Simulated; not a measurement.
Formation energy of SrTe (NiAs-type structure)

Method: PBE, scalar-relativistic; no spin polarisation; PAW, 420 eV, 8×8×6 k-mesh, Gaussian smearing of 0.05 eV; PAW files: the program's generated set soft_2.

This is a trial structure: the heavier alkaline earths' oxides and chalcogenides take the rock-salt structure.

The structure is hexagonal, space group P6_3/mmc (No. 194). Conventional cell: a = 4.674 Å, b = 4.674 Å, c = 8.125 Å, α = 90.00°, β = 90.00°, γ = 120.00°. Sr (site symmetry -3m) is surrounded by 6 Te at 3.38 Å. Te (site symmetry -6m2) has 6 Sr at 3.38 Å as nearest neighbours. (Neighbours are counted to 15 % beyond the shortest distance.)

The elements were computed in their standard states with the same datasets, cutoff and functional. Absolute energies hang on the potentials; compare differences alone.

Energy of the relaxed cell (4 atoms, smearing extrapolated to zero): -21055.133 eV. Elements, in eV/atom: Sr -3544.220, Te -6979.958.

What is the formation energy?

[-21055.133 − (2 × -3544.220 + 2 × -6979.958)] / 4 = -1.69 eV/atom, or -163 kJ per mole of atoms.

The value is for 0 K, without zero-point energy. A negative value shows stability against the elements alone, not against other compounds or structures.

Bader charges against formal ones: Sr +1.43 (+2), Te −1.43 (−2). The cations give up 71 % of the formal charge; Bader charges stay under formal ones because the anions' density reaches into the cations' basins.

Formal charges Sr²⁺, Te²⁻ balance and leave closed shells on every ion, so a band insulator is expected, and the gap is 1.89 eV.

Semilocal functionals underestimate band gaps, commonly by a third or more. These numbers lack spin–orbit coupling.

The PBE single point behind this (4 atoms in its input) took 35 s (wall time) on 2 threads of Arm Neoverse V2, with a peak memory of 0.71 GiB. Command: `dft run input.yaml --threads 2 --pin off --max-ram 2662MiB --backend cpu --events-out ev --progress --plain --runs-dir out`. The host was shared, and the program was a development build.
